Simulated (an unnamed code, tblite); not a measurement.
## A script for SnCl₂ (GFN2-xTB)

These are simulated results from tblite 0.8.0, not measurements. The cell was built from a prototype and was relaxed with r2SCAN in plane waves (unnamed code). It may be hypothetical. It is a single sheet, repeated along a and b, with vacuum along c. All runs are without spin polarisation.

The sheet's in-plane cell has a = 4.257 Å, b = 4.257 Å (γ = 120.0°), and its outermost atoms lie 2.97 Å apart along the normal. Sn has 6 Cl at 2.87 Å; Cl has 3 Sn at 2.87 Å.

tblite solves periodic systems at the zone centre alone, so the script builds a cluster of 3×3×1 conventional cells (27 atoms), which folds in a coarse mesh of k points.

run.py reads:

```python
import json
from ase import Atoms
from ase.build import make_supercell
from ase.units import Bohr, GPa, Hartree
from tblite.interface import Calculator

atoms = Atoms(['Sn', 'Cl', 'Cl'],
              cell=[[4.25678402, 0.0, 0.0], [-2.12839201, 3.6864831, 0.0], [0.0, 0.0, 29.48492712]],
              scaled_positions=[[0.0, 0.0, 0.305240707], [0.333333333, 0.666666667, 0.355581712], [0.666666667, 0.333333333, 0.254899702]],
              pbc=True)
cluster = make_supercell(atoms, [[3, 0, 0], [0, 3, 0], [0, 0, 1]])
calc = Calculator('GFN2-xTB', cluster.numbers, cluster.positions / Bohr, lattice=cluster.cell[:] / Bohr, periodic=cluster.pbc)
calc.set('temperature', 0.02 / Hartree)
calc.set('max-iter', 150)
res = calc.singlepoint()
levels = res.get('orbital-energies') * Hartree
nv = round(res.get('orbital-occupations').sum() / 2)
cells = len(cluster) // len(atoms)
out = {'energy_per_cell': res.get('energy') * Hartree / cells, 'homo': levels[nv - 1], 'lumo': levels[nv],
       'stress': (-res.get('virial') * Hartree / cluster.get_volume() / GPa).tolist(), 'charges': res.get('charges')[:len(atoms)].tolist(), 'electrons': 2 * nv / cells}
json.dump(out, open('results.json', 'w'))
for key, value in out.items():
    print(key, value)
```

Command: `python run.py`.

The log:

```
------------------------------------------------------------
  cycle        total energy    energy error   density error
------------------------------------------------------------
      1     -101.2649926026  -1.0126986E+02   5.8307469E-01
      2     -101.2914519067  -2.6459304E-02   4.8329194E-01
      3     -101.6776290172  -3.8617711E-01   2.3411589E-01
      4     -102.6345817517  -9.5695273E-01   4.4894813E-02
      5     -102.5249327867   1.0964896E-01   7.5731866E-02
      6     -102.6747059604  -1.4977317E-01   3.1732651E-03
      7     -102.6749798742  -2.7391377E-04   4.0290439E-04
      8     -102.6749832330  -3.3587866E-06   5.4254283E-04
      9     -102.6749844295  -1.1965097E-06   2.9267479E-04
     10     -102.6749846578  -2.2833568E-07   1.4573511E-04
     11     -102.6749846948  -3.6938076E-08   1.0285497E-04
     12     -102.6749846133   8.1405545E-08   8.3317652E-05
     13     -102.6749847230  -1.0966909E-07   2.7306102E-06
------------------------------------------------------------

energy_per_cell -310.43651603821456
homo -12.552741814474734
lumo -6.883512328701553
stress [[0.18070528517834736, -4.572617551026539e-07, 6.105718486288023e-08], [-4.5726175511596884e-07, 0.18070475680321707, -3.533681909957735e-08], [6.10571848450116e-08, -3.5336819082426105e-08, -0.3607302241560783]]
charges [0.6247110300706714, -0.31235669305263386, -0.3123566930526831]
electrons 18.0
```

The cycle table is in hartree for the whole cluster, and the lines after it are in eV (the energy for one cell). The printed stress is in GPa and positive in compression, and the pressure is its mean diagonal, here averaged over the vacuum too.

GFN2-xTB gives a gap of 5.67 eV. On the same cell, plane-wave PBE (unnamed code, 12×12×1 k points and the special points) gives a gap of 2.35 eV and r2SCAN a gap of 2.64 eV; on shared hosts these took about 16 and 43 core-seconds on the 3-atom cell. Spin-orbit coupling, left out in all these runs, can cut or reorder the gap by tenths of an eV, up to about 1 eV with Pb or Bi. xTB was fitted to molecules, so gaps, charges and pressures of solids can be far off, and the gap also depends on the size of the cluster.

xTB was fitted mostly to molecules, and a small cluster samples few k points, so gaps, pressures and kinks along a curve can be far from a solid's.

No spin-orbit coupling is included; it can move band edges with weight on the heavy atoms by tenths of an eV.
